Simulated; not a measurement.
# Si(111) with Cl: bands and core levels

Wanted: the XPS lines and the band structure of Si(111) with Cl.

Method: DFT, PBE, plane-wave PAW, scalar-relativistic; PAW set soft_1.

## Step 1: The starting structure

The cell holds 32 atoms: 4 Cl, 24 Si and 4 H. Cell: a = 7.679 Å, b = 7.679 Å, c = 24.594 Å, α = 90.0°, β = 90.0°, γ = 60.0°. It derives from Si. How the cell was made: terminated face; group: Cl; share of top atoms: 1; rest: H; oxygen in back bonds: 0; lower face: H. Regions: ad, 4 atoms (4 Cl); L1, 4 atoms (4 Si); L2, 4 atoms (4 Si); L3, 4 atoms (4 Si); mid, 4 atoms (4 Si); rest, 12 atoms (8 Si and 4 H). Vacuum lies along c.

## Step 2: Relaxation

The cut or typed positions aren't at rest, and spectra shift with geometry, so the relaxation comes first. 12 atoms are held to stand for the bulk. A dipole correction cancels the field between unlike faces.

File input.yaml:

```yaml
crystal:
  lattice:
    - [7.6791796437, 0.0, 0.0]
    - [3.8395898218, 6.6503646517, 0.0]
    - [0.0, 0.0, 24.5937769138]
  atoms:
    - { symbol: Cl, position: [0.0, 0.0, 0.715375153] }
    - { symbol: Cl, position: [0.5, 0.0, 0.715375153] }
    - { symbol: Cl, position: [0.0, 0.5, 0.715375153] }
    - { symbol: Cl, position: [0.5, 0.5, 0.715375153] }
    - { symbol: Si, position: [0.0, 0.0, 0.630800912] }
    - { symbol: Si, position: [0.5, 0.0, 0.630800912] }
    - { symbol: Si, position: [0.0, 0.5, 0.630800912] }
    - { symbol: Si, position: [0.5, 0.5, 0.630800912] }
    - { symbol: Si, position: [0.833333333, 0.333333333, 0.598932973] }
    - { symbol: Si, position: [0.333333333, 0.333333333, 0.598932973] }
    - { symbol: Si, position: [0.833333333, 0.833333333, 0.598932973] }
    - { symbol: Si, position: [0.333333333, 0.833333333, 0.598932973] }
    - { symbol: Si, position: [0.833333333, 0.333333333, 0.503329155] }
    - { symbol: Si, position: [0.333333333, 0.333333333, 0.503329155] }
    - { symbol: Si, position: [0.833333333, 0.833333333, 0.503329155] }
    - { symbol: Si, position: [0.333333333, 0.833333333, 0.503329155] }
    - { symbol: Si, position: [0.166666667, 0.166666667, 0.471461216] }
    - { symbol: Si, position: [0.666666667, 0.166666667, 0.471461216] }
    - { symbol: Si, position: [0.166666667, 0.666666667, 0.471461216] }
    - { symbol: Si, position: [0.666666667, 0.666666667, 0.471461216] }
    - { symbol: Si, position: [0.166666667, 0.166666667, 0.375857398] }
    - { symbol: Si, position: [0.666666667, 0.166666667, 0.375857398] }
    - { symbol: Si, position: [0.166666667, 0.666666667, 0.375857398] }
    - { symbol: Si, position: [0.666666667, 0.666666667, 0.375857398] }
    - { symbol: Si, position: [0.0, 0.0, 0.343989458] }
    - { symbol: Si, position: [0.5, 0.0, 0.343989458] }
    - { symbol: Si, position: [0.0, 0.5, 0.343989458] }
    - { symbol: Si, position: [0.5, 0.5, 0.343989458] }
    - { symbol: H, position: [0.0, 0.0, 0.284624847] }
    - { symbol: H, position: [0.5, 0.0, 0.284624847] }
    - { symbol: H, position: [0.0, 0.5, 0.284624847] }
    - { symbol: H, position: [0.5, 0.5, 0.284624847] }
kpoints:
  mp_grid: { grid: [3, 3, 1] }
scf:
  occupations: { method: fermi_dirac, width: 0.02 }
  n_extra_bands: 23
hamiltonian:
  xc: pbe
  pseudopotentials: { kind: paw, paw: { folder: soft_1 } }
output:
  forces: true
  write_potential: true
  volumetric_format: []
efield:
  axis: 3
  dipole_correction: true
relax:
  f_tol: 0.03
  max_steps: 70
  constraints: [{ sites: [20, 21, 22, 23, 24, 25, 26, 27, 28, 29, 30, 31] }]
```

Launch:

```console
$ dft run input.yaml --threads 4 --pin off --max-ram 11264MiB --backend cpu --events-out ev --progress --plain --runs-dir out
```

Numbers of over 12 decimals in the logs are rounded to 6 here.

Output:

```text
scf.n_extra_bands = 23 over 64 filled bands (N_el = 128.0): the run solves 87 bands
Engine: dft, aarch64-unknown-linux-gnu
Pseudopotentials: kind: paw
Pseudopotential: Cl, paw, valence charge 7, recommended cutoff 420 eV (normal), soft_1/Cl.paw
Pseudopotential: Si, paw, valence charge 4, recommended cutoff 420 eV (normal), soft_1/Si.paw
Pseudopotential: H, paw, valence charge 1, recommended cutoff 420 eV (normal), soft_1/H.paw
Functional definition: PBE
  parameter kappa = 0.804
  parameter beta = 0.066725
  exchange = pbe_x(kappa = kappa, mu = beta*pi^2/3)
  correlation = pbe_c(beta = beta)
Crystal: 32 atoms, lattice volume = 1255.988 Å³
Basis set: ecut = 420 eV, 24521 PW (Γ), exchange–correlation on 108×108×360 points (8 copies of the dense FFT grid, shifted against one another)
Bands: 87, of which v1, the nominal top of the filled ones, is band 64 counted from 1 (63 counted from 0)
Symmetry: 24 space group operations
Space group: P3m1 (ITA 156), of the structure as read, at distance tolerance 1.1e-4 Å
k-points: 3 of 9 (time reversal used)
Non-local potential: Cl, projectors of the file, l = 0: 2, l = 1: 2, l = 2: 1
Non-local potential: Si, projectors of the file, l = 0: 2, l = 1: 2, l = 2: 1
Non-local potential: H, projectors of the file, l = 0: 2, l = 1: 1
PAW form: soft (Blöchl's): semilocal exchange-correlation on the pseudo side does not see the compensation charge
PAW one-centre angular grid: Cl, 110 points (default); XC on 64 Gauss nodes
PAW one-centre angular grid: Si, 110 points (default); XC on 64 Gauss nodes
PAW one-centre angular grid: H, 110 points (default); XC on 64 Gauss nodes
Initial density: superposition of atomic densities (neutral atoms: chi_scale 0, normalization atom)
Initial wavefunctions: pseudopotential atomic-orbital guess
Functional: x = pbe(κ = 0.804, μ = 0.219515), c = pbe(β = 0.066725)
SCF iter   1: F=—  HF=-19649.639686 eV  |F-HF|=—  |Δ(HF+E_count)|=         —  Δρ=3.56e-2  dr2=1.43e1  ethr=3.10e-3  p=0.000 e·Å  D=4.38e-7 V/Å  ΔV_dip=-0.00 eV  dr2_dipole=6.42e-4  V_vac-E_F(+/−)=6.24/6.24 eV  ⟨swp⟩=10.7  Hψ=1705  notcnv=0  defer=2
efield: sawtooth ramp at fractional position 0.9500 (placed from the atoms, in the widest stretch of the axis that holds none; the zero of the levels goes with the place), width 0.1000; the density the first Hamiltonian is built on has a dipole p = 0.000 e·Å; the dipole correction subtracts the counter field D = 4.38e-7 V/Å, which shifts the + side's vacuum level by -0.00 eV against the − side's; the planar-averaged density in the ramp window peaks in size at 1.1e-6 e/Å³
preconditioner: auto → Resta (q_TF=auto, 1.865 Å⁻¹)  ε∞=3.0  [insulator: Δε(μ)=1.278 eV  Ē_g=8.449 eV  σ=0.020 eV  W_gap=1.00  n_scr=134 (ndim 8)  ℏωp=11.9 eV  f_vac=0.454  D(μ)=0.00/eV (n_scr^D=0)  ε∞_Penn≈3.0  vacuum switching on, ρ_ref=5.2e-3 e/Å³]
SCF iter   2: F=—  HF=-19646.698778 eV  |F-HF|=—  |Δ(HF+E_count)|=    2.94e0  Δρ=1.81e-2  dr2=3.91e0  ethr=3.10e-3  p=-0.016 e·Å  D=-2.26e-3 V/Å  ΔV_dip=0.06 eV  dr2_dipole=4.12e-2  V_vac-E_F(+/−)=5.71/5.65 eV  ⟨swp⟩=2.7  Hψ=447  notcnv=0  defer=45
SCF iter   3: F=—  HF=-19645.835304 eV  |F-HF|=—  |Δ(HF+E_count)|=   8.63e-1  Δρ=2.19e-3  dr2=4.84e-1  ethr=3.06e-3  p=-0.464 e·Å  D=-6.68e-2 V/Å  ΔV_dip=1.64 eV  dr2_dipole=1.92e-1  V_vac-E_F(+/−)=5.50/3.86 eV  ⟨swp⟩=3.7  Hψ=498  notcnv=0  defer=46
SCF iter   4: F=—  HF=-19645.785658 eV  |F-HF|=—  |Δ(HF+E_count)|=   4.96e-2  Δρ=1.24e-3  dr2=6.10e-2  ethr=3.78e-4  p=-0.236 e·Å  D=-3.40e-2 V/Å  ΔV_dip=0.84 eV  dr2_dipole=3.61e-2  V_vac-E_F(+/−)=5.20/4.36 eV  ⟨swp⟩=4.0  Hψ=358  notcnv=0  defer=49
SCF iter   5: F=—  HF=-19645.789504 eV  |F-HF|=—  |Δ(HF+E_count)|=   3.85e-3  Δρ=5.70e-4  dr2=8.67e-3  ethr=4.76e-5  p=-0.323 e·Å  D=-4.65e-2 V/Å  ΔV_dip=1.14 eV  dr2_dipole=1.75e-8  V_vac-E_F(+/−)=5.34/4.20 eV  ⟨swp⟩=4.3  Hψ=399  notcnv=0  defer=40
SCF iter   6: F=—  HF=-19645.791728 eV  |F-HF|=—  |Δ(HF+E_count)|=   2.22e-3  Δρ=1.97e-4  dr2=1.24e-3  ethr=6.77e-6  p=-0.329 e·Å  D=-4.74e-2 V/Å  ΔV_dip=1.17 eV  dr2_dipole=3.94e-5  V_vac-E_F(+/−)=5.29/4.12 eV  ⟨swp⟩=3.0  Hψ=503  notcnv=0  defer=40
SCF iter   7: F=—  HF=-19645.792206 eV  |F-HF|=—  |Δ(HF+E_count)|=   4.79e-4  Δρ=5.54e-5  dr2=8.27e-5  ethr=9.71e-7  p=-0.335 e·Å  D=-4.83e-2 V/Å  ΔV_dip=1.19 eV  dr2_dipole=5.79e-7  V_vac-E_F(+/−)=5.30/4.11 eV  ⟨swp⟩=2.0  Hψ=361  notcnv=0  defer=40
SCF iter   8: F=-19645.792261 eV  HF=-19645.792257 eV  |F-HF|=4.26e-6  |Δ(HF+E_count)|=   5.07e-5  Δρ=1.59e-5  dr2=3.22e-6  ethr=1.76e-8  p=-0.336 e·Å  D=-4.84e-2 V/Å  ΔV_dip=1.19 eV  dr2_dipole=2.07e-8  V_vac-E_F(+/−)=5.29/4.10 eV  ⟨swp⟩=13.0  Hψ=2686  notcnv=0
SCF 1 converged in 8 iterations: F = -19645.792261 eV  dr2 = 3.22e-6
  greatest PAW one-centre occupation: 0.907 electrons in one spin orbital (limit 2), on the Cl atom at site 3 (counted from 0), in its partial waves of l = 0
relax step   1: F+E_penalty+E_count = -19645.79226126 eV  Δ(F+E_penalty+E_count) = +0.000e0 eV  max|allowed force component| = 1.615e-1 eV/Å  Δτ_max = 0.0000 Å  (8 SCF iters, dr2 threshold 2.25e-5 eV, accepted)
Initial density: handed on by an earlier stage of this run
Initial wavefunctions: those handed on with the density
iter 1 solved again at ethr=2.13e-5 eV; its pass at ethr=3.10e-3 eV (dr2=2.73e-2 eV) is discarded
SCF iter   1: F=—  HF=-19645.808921 eV  |F-HF|=—  |Δ(HF+E_count)|=         —  Δρ=1.85e-3  dr2=3.24e-2  ethr=2.13e-5  p=-0.336 e·Å  D=-4.84e-2 V/Å  ΔV_dip=1.19 eV  dr2_dipole=5.16e-4  V_vac-E_F(+/−)=5.27/4.07 eV  ⟨swp⟩=2.7  Hψ=935  notcnv=0  defer=38
efield: sawtooth ramp at fractional position 0.9500 (handed on by an earlier solve), width 0.1000; the density the first Hamiltonian is built on has a dipole p = -0.336 e·Å; the dipole correction subtracts the counter field D = -4.84e-2 V/Å, which shifts the + side's vacuum level by +1.19 eV against the − side's; the planar-averaged density in the ramp window peaks in size at 1.9e-6 e/Å³
preconditioner: auto → Resta (q_TF=auto, 1.865 Å⁻¹)  ε∞=3.0  [insulator: Δε(μ)=1.026 eV  Ē_g=8.295 eV  σ=0.020 eV  W_gap=1.00  n_scr=134 (ndim 8)  ℏωp=11.9 eV  f_vac=0.470  D(μ)=0.00/eV (n_scr^D=0)  ε∞_Penn≈3.0  vacuum switching on, ρ_ref=5.0e-3 e/Å³]
SCF iter   2: F=—  HF=-19645.804963 eV  |F-HF|=—  |Δ(HF+E_count)|=   3.96e-3  Δρ=9.00e-4  dr2=8.42e-3  ethr=2.13e-5  p=-0.350 e·Å  D=-5.04e-2 V/Å  ΔV_dip=1.24 eV  dr2_dipole=9.37e-4  V_vac-E_F(+/−)=5.30/4.06 eV  ⟨swp⟩=3.0  Hψ=350  notcnv=0  defer=38
[...]
SCF iter   2: F=—  HF=-19645.803976 eV  |F-HF|=—  |Δ(HF+E_count)|=   6.12e-4  Δρ=3.07e-5  dr2=1.30e-5  ethr=6.98e-8  p=-0.329 e·Å  D=-4.75e-2 V/Å  ΔV_dip=1.17 eV  dr2_dipole=5.10e-8  V_vac-E_F(+/−)=5.24/4.07 eV  ⟨swp⟩=2.0  Hψ=314  notcnv=0  defer=38
SCF iter   3: F=—  HF=-19645.803974 eV  |F-HF|=—  |Δ(HF+E_count)|=   2.04e-6  Δρ=1.52e-5  dr2=3.05e-6  ethr=1.02e-8  p=-0.329 e·Å  D=-4.74e-2 V/Å  ΔV_dip=1.17 eV  dr2_dipole=3.58e-9  V_vac-E_F(+/−)=5.24/4.07 eV  ⟨swp⟩=2.0  Hψ=336  notcnv=0  defer=38
SCF iter   4: F=—  HF=-19645.803974 eV  |F-HF|=—  |Δ(HF+E_count)|=   2.40e-7  Δρ=2.87e-6  dr2=3.21e-7  ethr=2.38e-9  p=-0.329 e·Å  D=-4.75e-2 V/Å  ΔV_dip=1.17 eV  dr2_dipole=8.40e-8  V_vac-E_F(+/−)=5.24/4.07 eV  ⟨swp⟩=2.7  Hψ=421  notcnv=0  defer=38
SCF iter   5: F=-19645.803974 eV  HF=-19645.803974 eV  |F-HF|=1.22e-7  |Δ(HF+E_count)|=   2.77e-8  Δρ=1.13e-6  dr2=9.39e-8  ethr=7.81e-11  p=-0.329 e·Å  D=-4.74e-2 V/Å  ΔV_dip=1.17 eV  dr2_dipole=4.98e-8  V_vac-E_F(+/−)=5.24/4.07 eV  ⟨swp⟩=11.0  Hψ=1970  notcnv=0
SCF 3 converged in 5 iterations: F = -19645.803974 eV  dr2 = 9.39e-8
relax step   3: F+E_penalty+E_count = -19645.80397374 eV  Δ(F+E_penalty+E_count) = -4.836e-4 eV  max|allowed force component| = 1.024e-2 eV/Å  Δτ_max = 0.0024 Å  (5 SCF iters, accepted)
NSCF: frozen V_eff on 3 k-points
the band table was solved once a step of the walk had ended and its energy, with any forces and stress, was formed, with the checks that follow a solve (1981 applications of the Hamiltonian). They found nothing against the state; the energy, forces and stress were not computed again (output.eigenvalues in the input reference)
WARN: The output density's exchange-correlation potential varies sharply where the density is thin. Do not read a vacuum level from v_tot or v_xc, or from such a field of the output density. On a cell that repeats whose density bears no net charge and no dipole along the vacuum's axis use v_es (v_loc + v_h of the components); under efield.dipole_correction with no amplitude use v_es + v_field, which holds any externa [...]
SCF converged after 5 iterations
Free energy (F): -19645.803974 eV
Harris-Foulkes:  -19645.803974 eV  (|F-HF|=1.22e-7)
Internal energy: -19645.803974 eV  (E = F + TS)
E sigma→0 (E₀):  -19645.803974 eV
Fermi energy:    0.393223 eV
Dipole field:    D = -0.047544 V/Å  (p = -0.330006 e·Å, saw-weighted, corrected)
Work function:   Φ+ = 5.2395 eV   Φ− = 4.0702 eV
Levels:          The Fermi level and band energies are counted from a zero that moves with the ramp; work functions are not
--- Per-component energies (eV) ---
  E_band       = -709.198085
  E_kinetic    = 1640.939329
  E_local      = -33312.789483  (includes V_loc(G=0)·N_el)
  E_nonlocal   = 673.750160
  E_hartree    = 15995.588266
  E_xc         = -1817.497729
  E_vxc        = -1653.540847  (∫ρ·V_xc dr)
  E_paw        = -14917.238969  (= ΣΔE_a)
  E_vpaw       = -53.477305  (= ΣTr[D̂ρ^β])
  E_aug_tail   = -0.002677  (compensation charges beyond the density's cutoff)
  E_efield     = 0.007845  (sawtooth field / dipole correction)
  E_vefield    = 4.771172  (∫n·V_field dr)
  E_ewald      = 12091.439284
  E_smearing   = -0.000000  (= −TS)
  E_closure    = -0.000000  (closes the sum)
  Σ components = -19645.803974   (vs F -19645.803974, Δ=0.00e0)
--- Forces (eV/Å), atoms counted from 1 ---
  atom   1  Cl     0.00000000    -0.00000000     0.00032257
  atom   2  Cl     0.00000000     0.00000000     0.00032257
  atom   3  Cl     0.00000000     0.00000000     0.00032257
  atom   4  Cl     0.00000000     0.00000000     0.00032257
  atom   5  Si    -0.00000000    -0.00000000    -0.00116142
  atom   6  Si    -0.00000000     0.00000000    -0.00116142
  atom   7  Si    -0.00000000    -0.00000000    -0.00116142
  atom   8  Si    -0.00000000     0.00000000    -0.00116142
  atom   9  Si     0.00000000     0.00000000     0.00634155
  atom  10  Si     0.00000000    -0.00000000     0.00634155
  atom  11  Si     0.00000000     0.00000000     0.00634155
  atom  12  Si     0.00000000     0.00000000     0.00634155
  atom  13  Si    -0.00000000    -0.00000000    -0.01023965
  atom  14  Si    -0.00000000    -0.00000000    -0.01023965
  atom  15  Si    -0.00000000     0.00000000    -0.01023965
  atom  16  Si    -0.00000000    -0.00000000    -0.01023965
  atom  17  Si     0.00000000     0.00000000     0.00901202
  atom  18  Si     0.00000000    -0.00000000     0.00901202
  atom  19  Si     0.00000000     0.00000000     0.00901202
  atom  20  Si     0.00000000    -0.00000000     0.00901202
  atom  21  Si    -0.00000000     0.00000000    -0.08151838
  atom  22  Si    -0.00000000     0.00000000    -0.08151838
  atom  23  Si    -0.00000000     0.00000000    -0.08151838
  atom  24  Si    -0.00000000    -0.00000000    -0.08151838
  atom  25  Si     0.00000000    -0.00000000     0.84894437
  atom  26  Si     0.00000000    -0.00000000     0.84894437
  atom  27  Si     0.00000000     0.00000000     0.84894437
  atom  28  Si     0.00000000     0.00000000     0.84894437
  atom  29  H     -0.00000000    -0.00000000    -0.77163965
  atom  30  H     -0.00000000    -0.00000000    -0.77163965
  atom  31  H     -0.00000000     0.00000000    -0.77163965
  atom  32  H     -0.00000000    -0.00000000    -0.77163965
  max |Σ_I F_I| component: 2.46e-4 eV/Å
--- Band table (eV) ---
  k-point 0: bands = [... 60 lower, -0.5496, -0.5496, -0.1155, -0.1155, 0.9101, 0.9101, 0.9101, 1.4549, ... 19 higher]
  k-point 1: bands = [... 60 lower, -1.4003, -1.0581, -1.0088, -0.4879, 1.0506, 1.6464, 1.7581, 1.7581, ... 19 higher]
  k-point 2: bands = [... 60 lower, -1.7383, -1.3506, -1.3506, -1.3506, 1.8993, 2.2347, 2.2347, 2.2347, ... 19 higher]
--- Relaxed structure (3 steps of the walk, 3 accepted, 0 SCFs on fresh bases) ---
  F+E_penalty+E_count = -19645.80397374 eV   max|allowed force component| = 1.024e-2 eV/Å
  atoms:
    - { symbol: Cl, position: [3.077651862610971e-19, 0, 0.716673] }
    - { symbol: Cl, position: [0.500000, 0, 0.716673] }
    - { symbol: Cl, position: [-2.7755575615628914e-17, 0.500000, 0.716673] }
    - { symbol: Cl, position: [0.500000, 0.500000, 0.716673] }
    - { symbol: Si, position: [3.5782342170102106e-19, 0, 0.632310] }
    - { symbol: Si, position: [0.500000, 0, 0.632310] }
    - { symbol: Si, position: [-2.7755575615628914e-17, 0.500000, 0.632310] }
    - { symbol: Si, position: [0.500000, 0.500000, 0.632310] }
    - { symbol: Si, position: [0.833333, 0.333333, 0.600550] }
    - { symbol: Si, position: [0.333333, 0.333333, 0.600550] }
    - { symbol: Si, position: [0.833333, 0.833333, 0.600550] }
    - { symbol: Si, position: [0.333333, 0.833333, 0.600550] }
    - { symbol: Si, position: [0.833333, 0.333333, 0.504333] }
    - { symbol: Si, position: [0.333333, 0.333333, 0.504333] }
    - { symbol: Si, position: [0.833333, 0.833333, 0.504333] }
    - { symbol: Si, position: [0.333333, 0.833333, 0.504333] }
    - { symbol: Si, position: [0.166667, 0.166667, 0.471811] }
    - { symbol: Si, position: [0.666667, 0.166667, 0.471811] }
    - { symbol: Si, position: [0.166667, 0.666667, 0.471811] }
    - { symbol: Si, position: [0.666667, 0.666667, 0.471811] }
    - { symbol: Si, position: [0.166667, 0.166667, 0.375857] }
    - { symbol: Si, position: [0.666667, 0.166667, 0.375857] }
    - { symbol: Si, position: [0.166667, 0.666667, 0.375857] }
    - { symbol: Si, position: [0.666667, 0.666667, 0.375857] }
    - { symbol: Si, position: [0.0, 0.0, 0.343989] }
    - { symbol: Si, position: [0.500000, 0, 0.343989] }
    - { symbol: Si, position: [-2.7755575615628914e-17, 0.500000, 0.343989] }
    - { symbol: Si, position: [0.500000, 0.500000, 0.343989] }
    - { symbol: H, position: [0.0, 0.0, 0.284625] }
    - { symbol: H, position: [0.500000, 0, 0.284625] }
    - { symbol: H, position: [-2.7755575615628914e-17, 0.500000, 0.284625] }
    - { symbol: H, position: [0.500000, 0.500000, 0.284625] }
```

Run time: 29 s. Hardware: 4 threads of Arm Neoverse V1, shared host; peak memory 1.8 GiB; 1.8 min of CPU time.

Relaxation path:

```tsv
step	energy less that of the first step (eV)	largest force component (eV/Å)
1	0.0000	0.1615
2	-0.0112	0.0557
3	-0.0117	0.0102
```

The run keeps the 24 symmetry operations that it works with, so distortions that break them were not tested.

The atoms that moved most (Å):

```tsv
atom	dx	dy	dz	length
Si9	0.000	0.000	0.040	0.040
Si10	0.000	0.000	0.040	0.040
Si11	0.000	0.000	0.040	0.040
Si12	0.000	0.000	0.040	0.040
Si5	0.000	0.000	0.037	0.037
Si6	0.000	0.000	0.037	0.037
Si7	0.000	0.000	0.037	0.037
Si8	0.000	0.000	0.037	0.037
```

Numbers from this step:

| Quantity | Value |
| --- | --- |
| free energy | -19645.8040 eV |
| Fermi energy | 0.3932 eV |
| symmetry operations | 24 |
| gap on the k-mesh | 1.026 eV |
| ionisation potential, upper face | 5.747 eV |
| upper vacuum level less the lowest empty level (Kohn–Sham affinity) | 4.721 eV |
| ionisation potential, lower face | 4.580 eV |

The relaxation ends 0.4 meV an atom lower, with a largest force component of 0.010 eV/Å on the free atoms.

(Part 1 of 4 ends here.)

[Logs are printed without paths, hosts, clocks, repeated set-up lines and the standing remarks that a program may print on its own settings, such as how far it seeks lower states.]

[Hosts, paths, dates, database ids (printed as entryN), source tags and the programs' standing remarks are cut or masked in the printed files.]

[Maps of the electrostatic potential energy from the program leave out the sawtooth potential of an applied field or a dipole correction, so their vacuum need not be flat; work functions include it.]
